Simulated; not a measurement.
All numbers below come from DFT PBE, scalar-relativistic, plane waves, PAW. All cells share a 420 eV cutoff and Γ-centred k meshes spaced at most about 0.3 Å⁻¹ (about 0.25 or finer for metals, 2π included). No spin polarisation.

All energies are static (0 K, no zero-point motion).

Two relaxed structures of Pt₂C:

1.

Space group P6/mmm (No. 191). a = 2.854 Å, b = 2.854 Å, c = 6.427 Å, α = 90.00°, β = 90.00°, γ = 120.00°
| atom | site | symmetry | x | y | z |
| --- | --- | --- | --- | --- | --- |
| Pt | 2e | 6mm | 0.0000 | 0.0000 | 0.2155 |
| C | 1b | 6/mmm | 0.0000 | 0.0000 | 0.5000 |

2.

Space group P-4m2 (No. 115). a = 2.830 Å, b = 2.830 Å, c = 5.073 Å, α = 90.00°, β = 90.00°, γ = 90.00°
| atom | site | symmetry | x | y | z |
| --- | --- | --- | --- | --- | --- |
| Pt | 2g | 2mm. | 0.5000 | 0.0000 | 0.7163 |
| C | 1a | -4m2 | 0.0000 | 0.0000 | 0.0000 |

**Question.** Which would you expect to be lower, and how large is the difference?

**Answer.** Cell 2 is lower, by 0.38 eV/atom. Cell 1 has space group P6/mmm (No. 191), 15.1 Å³/atom and no gap on its mesh; cell 2 has space group P-4m2 (No. 115), 13.5 Å³/atom and no gap. Counting C atoms around Pt (those within 1.25 times the shortest such distance or 1.15 times the sum of covalent radii), cell 1 has Pt 1 and cell 2 has Pt 2. The denser one is the lower, and pressure would at first widen the difference. Even the lower one lies +0.48 eV/atom against the reference forms of the elements (uncorrected), so neither is stable at this level. In cell 1, around Pt lie 1 C at 1.83 Å and 7 Pt at 2.77–2.85 Å; C is surrounded by 2 Pt at 1.83 Å. In cell 2, Pt has 2 C at 2.02 Å and 8 Pt at 2.83–2.97 Å; C has 4 Pt at 2.02 Å. Both come from invented guesses.

These runs have no spin–orbit coupling, which can matter for Pt. Cells relaxed within their symmetry can be saddle points.
